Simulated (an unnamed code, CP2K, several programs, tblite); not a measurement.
Energy against volume for Na₃Bi (BiF3 type), at fixed shape and fractional coordinates, computed by several methods (PBE and r2SCAN, where shown, with plane waves in the unnamed code); the cell shown is that of r2SCAN. Space group Fm-3m (No. 225), cubic; conventional cell a = 7.604 Å, 27.48 Å³ an atom. Na is surrounded by 4 Na at 3.29 Å and 4 Bi at 3.29 Å; Na is surrounded by 8 Na at 3.29 Å and 6 Bi at 3.80 Å; Bi is surrounded by 14 Na at 3.29–3.80 Å. Values at 0 K without nuclear motion; spin polarisation is off, and the phase may be a hypothetical one. Energies count from each curve's lowest point; fits are third-order Birch-Murnaghan.

```cif
data_structure
_symmetry_space_group_name_H-M 'P 1'
_symmetry_Int_Tables_number 1
_cell_length_a 5.3767
_cell_length_b 5.3767
_cell_length_c 5.3767
_cell_angle_alpha 60.000
_cell_angle_beta 60.000
_cell_angle_gamma 60.000
_cell_volume 109.91
loop_
_atom_site_label
_atom_site_type_symbol
_atom_site_fract_x
_atom_site_fract_y
_atom_site_fract_z
_atom_site_occupancy
Na1 Na 0.25000 0.25000 0.25000 1
Na2 Na 0.75000 0.75000 0.75000 1
Na3 Na 0.50000 0.50000 0.50000 1
Bi1 Bi 0.00000 0.00000 0.00000 1
```

GFN1-xTB (tblite), on the shape of the cell shown, as a cluster of 128 atoms at the zone centre:

| V (Å³/atom) | E (meV/atom) |
| --- | --- |
| 24.179 | 0.00 |
| 25.828 | 17.61 |
| 27.477 | 43.08 |
| 29.125 | 65.07 |
| 30.774 | 89.59 |

The lowest point is an end point, so the minimum isn't bracketed.

PBE, on the shape of its own relaxed cell:
```csv
V (Å³/atom),E (meV/atom)
26.758,7.01
27.612,1.71
28.466,0.00
29.320,1.36
30.174,5.36
```
V₀ = 28.49 Å³ an atom and B₀ = 19 GPa.

**Question.** r2SCAN, on the shape of its own relaxed cell, gives
```
V (Å³/atom)  E (meV/atom)
     25.828          7.47
     26.652          1.81
     27.477          0.00
     28.301          1.47
     29.125          5.74
```
What equilibrium volume and bulk modulus follow?

**Answer.** V₀ = 27.50 Å³ an atom and B₀ = 21 GPa.

PBE/DZVP (CP2K), on the shape of the cell shown:
```
V (Å³/atom)  E (meV/atom)
     24.179         47.03
     25.828         24.39
     27.477          5.58
     29.125          0.00
     30.774          4.66
```
The points scatter about a smooth fit, a numerical artefact, so no fit is quoted.

PBE/SZV (CP2K), on the shape of the cell shown:
```
V (Å³/atom)  E (meV/atom)
     24.179         60.79
     25.828         31.16
     27.477          8.47
     29.125          0.00
     30.774          2.20
```
The points scatter about a smooth fit, a numerical artefact, so no fit is quoted.

Wall times, where recorded: PBE single point in the unnamed code (5 runs, 4 atoms), 1.2 to 1.4 s each on 2 threads; r2SCAN single point in the unnamed code (5 runs, 4 atoms), 3.4 to 3.9 s each on 2 threads. They ran on Arm Neoverse V1. Each time covers all that its run computed. The hosts were shared, so the times are rough. The unnamed code was a development build.
